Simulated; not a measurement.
The calculation used an electronic-structure code, DFT PBE, scalar-relativistic, plane waves, PAW. Settings: cutoff 420 eV, Γ-centred meshes spaced at most about 0.3 Å⁻¹, and about 0.25 Å⁻¹ or finer for metals (2π included), Gaussian smearing. No spin polarisation in the final relaxations.

All energies are static (0 K, no zero-point motion).

Compare these two cells of LuBr3, each relaxed at this level.

A.

Space group P4/mmm (No. 123). a = 3.619 Å, b = 3.619 Å, c = 7.784 Å, α = 90.00°, β = 90.00°, γ = 90.00°
```
atom  site  symmetry       x       y       z
  Lu    1a     4/mmm  0.0000  0.0000  0.0000
  Br    2h       4mm  0.5000  0.5000  0.7960
  Br    1b     4/mmm  0.0000  0.0000  0.5000
```

B.

Space group Pm-3m (No. 221). a = 4.684 Å, b = 4.684 Å, c = 4.684 Å, α = 90.00°, β = 90.00°, γ = 90.00°
| atom | site | symmetry | x | y | z |
| --- | --- | --- | --- | --- | --- |
| Lu | 1a | m-3m | 0.0000 | 0.0000 | 0.0000 |
| Br | 3c | 4/mm.m | 0.0000 | 0.5000 | 0.5000 |

Problem. Which form is favoured at zero pressure, and by what margin per atom?

Solution. A is lower, by 213 meV/atom. A has space group P4/mmm (No. 123), 25.5 Å³/atom and no gap on its mesh; B has space group Pm-3m (No. 221), 25.7 Å³/atom and no gap. Counting Br atoms around Lu (those within 1.25 times the shortest such distance or 1.15 times the sum of covalent radii, 1.27 where that leaves under three), A has Lu 8 and B has Lu 12. Both come from invented guesses. A third cell relaxed alike, in Fm-3m, lies 20 meV/atom below the lower of the two.

The zero gap of Pm-3m may come from the functional, which often closes small gaps. Cells relaxed within their symmetry can be saddle points.

Run times: 3 of the runs behind this (PBE cell relaxation; inputs of 4 atoms) took 27 s to 9.3 min of wall time each, on one thread of Intel Xeon at 2.5 GHz (Skylake/Cascade Lake). Launch command: `dft run input.yaml --threads 1 --pin off --max-ram 2560MiB --backend cpu --events-out ev --progress --plain --runs-dir out`. The hosts were shared, so the times are rough. The program was a development build.
